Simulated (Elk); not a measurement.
A metal with nuclear charge 47.68 (Ag–Cd)

The nuclei carry fractional charges, and the cell as many electrons: an alchemical model of alloying.

Elk 11.2.3 (with local patches), all-electron APW+lo, PBE, scalar-relativistic bands, R·Kmax = 7.5, lmax = 8, energies extrapolated to zero smearing, Fermi–Dirac smearing of 0.054 eV, spheres of 2.60 bohr, meshes bcc 15×15×15, fcc 15×15×15, hcp 14×14×8; all structures at 21.42 Å³/atom, hcp at c/a = 1.62. For eight real non-magnetic metals such differences agreed with a second LAPW code within 2 meV/atom on the same meshes, but the meshes themselves leave up to 10 meV/atom. N(EF) comes from the interpolated density of states. The volume was set, not relaxed.

```csv
structure,"E − E(bcc, no spin) (meV/atom)","N(EF), interpolated DOS (states/eV/atom)"
bcc,0.0,?
fcc,-13.7,0.32
hcp,-31.9,?
```

Q: Give the missing entry: row "hcp", column "N(EF), interpolated DOS (states/eV/atom)".

A: 0.29.

Q: Give the missing entry: row "bcc", column "N(EF), interpolated DOS (states/eV/atom)".

A: 0.24.

Cost: 3 timed runs behind this took 14 to 35 s of wall time each, on one thread of Arm Neoverse V1. Launch command: `OMP_NUM_THREADS=1 elk`. The hosts were shared with other jobs, which can slow a run.
